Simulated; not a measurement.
All numbers below come from DFT PBE, scalar-relativistic, plane waves, PAW. All cells share a 420 eV cutoff and Γ-centred k meshes spaced about 0.3 Å⁻¹ or finer (0.25 for metals, 2π included). No spin polarisation.

A search over trial structures of Sc₂Al₃As₃ gave this relaxed cell.

```
CELL_PARAMETERS angstrom
3.76829 0.00000 0.00000
-1.88415 3.26344 0.00000
0.00000 0.00000 13.12878
ATOMIC_POSITIONS crystal
Sc 0.33333 0.66667 0.12034
Sc 0.66667 0.33333 0.87966
Al 0.66667 0.33333 0.64142
Al 0.00000 0.00000 0.50000
Al 0.33333 0.66667 0.35858
As 0.66667 0.33333 0.25340
As 0.33333 0.66667 0.74660
As 0.00000 0.00000 0.00000
```

Problem. Does it survive phonon and random-displacement tests?

Solution. As far as tested, yes. The phonons on a 2×2×1 q mesh of the computed 8-atom cell show no imaginary mode. (Phonon run: 12×12×4 k mesh, Gaussian smearing of 0.10 eV.) After random moves of the atoms it relaxes back. The optical modes at Γ run from 73 to 315 cm⁻¹. Around Sc lie 6 As at 2.69–2.79 Å and 1 Al at 3.13 Å; around Al on a site of symmetry 3m lie 3 As at 2.58 Å, 3 Al at 2.86 Å and 1 Sc at 3.13 Å; Al on a site of symmetry -3m is surrounded by 6 Al at 2.86 Å; As on a site of symmetry 3m is surrounded by 3 Al at 2.58 Å and 3 Sc at 2.79 Å; 1 more site not described.

Phonons of metals hang on the k mesh and the smearing.

Wall-clock times, where recorded: PBE cell relaxation (8 atoms), 2.4 min on one thread; PBE phonon run, 21 min on 3 threads. They ran on Arm Neoverse V1. The times give a sense of scale, and aren't a controlled comparison. The hosts were shared, so the times are rough. The program was a development build.
